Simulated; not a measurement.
CuS, single run

The input file (plane waves):

```yaml
crystal:
  lattice:
    - [0.0, 2.4919108, 2.4919108]
    - [2.4919108, 0.0, 2.4919108]
    - [2.4919108, 2.4919108, 0.0]
  atoms:
    - { symbol: cu, position: [0.0, 0.0, 0.0] }
    - { symbol: S, position: [0.5, 0.5, 0.5] }
kpoints:
  mp_grid: { grid: [6, 6, 6], shift: [0, 0, 0] }
magnetization:
  spin_polarized: true
scf:
  occupations: { method: fermi_dirac }
  max_iter: 80
hamiltonian:
  pseudopotentials: { kind: paw }
  xc: pbe
  hubbard:
    projectors: all-electron-ortho-atomic
    sites: [{ species: Cu, l: d, u_eff: 2.05 }]
basis:
  ecutwfc: 420
output:
  forces: true
  stress: true
  eigenvalues: true
```

Launch command:

```bash
dft run input.yaml --threads 1 --pin off --max-ram 2560MiB --backend cpu --events-out ev --progress --plain --runs-dir out
```

Origin of the cell: a known structure type with other elements, at an estimated volume, so it need not be a known compound.

Output:

```
Error: YAML parse error: error: line 7 column 17: `cu` is not an element symbol (H … Og, case-exact)
 --> <input>:7:17
  |
5 |     - [2.491911, 2.491911, 0.0]
6 |   atoms:
7 |     - { symbol: cu, position: [0.0, 0.0, 0.0] }
  |                 ^ `cu` is not an element symbol (H … Og, case-exact)
8 |     - { symbol: S, position: [0.5, 0.5, 0.5] }
9 | kpoints:
  |
```

Question: What is wrong with this input?

Answer: It holds an unknown element: `crystal.atoms[0].symbol` typed as cu. The program refused the input.

The run behind this (2 atoms in its input) lasted 0.02 s of wall time on one thread of Intel Xeon 6975P-C (Granite Rapids). The host was shared, and the program was a development build.
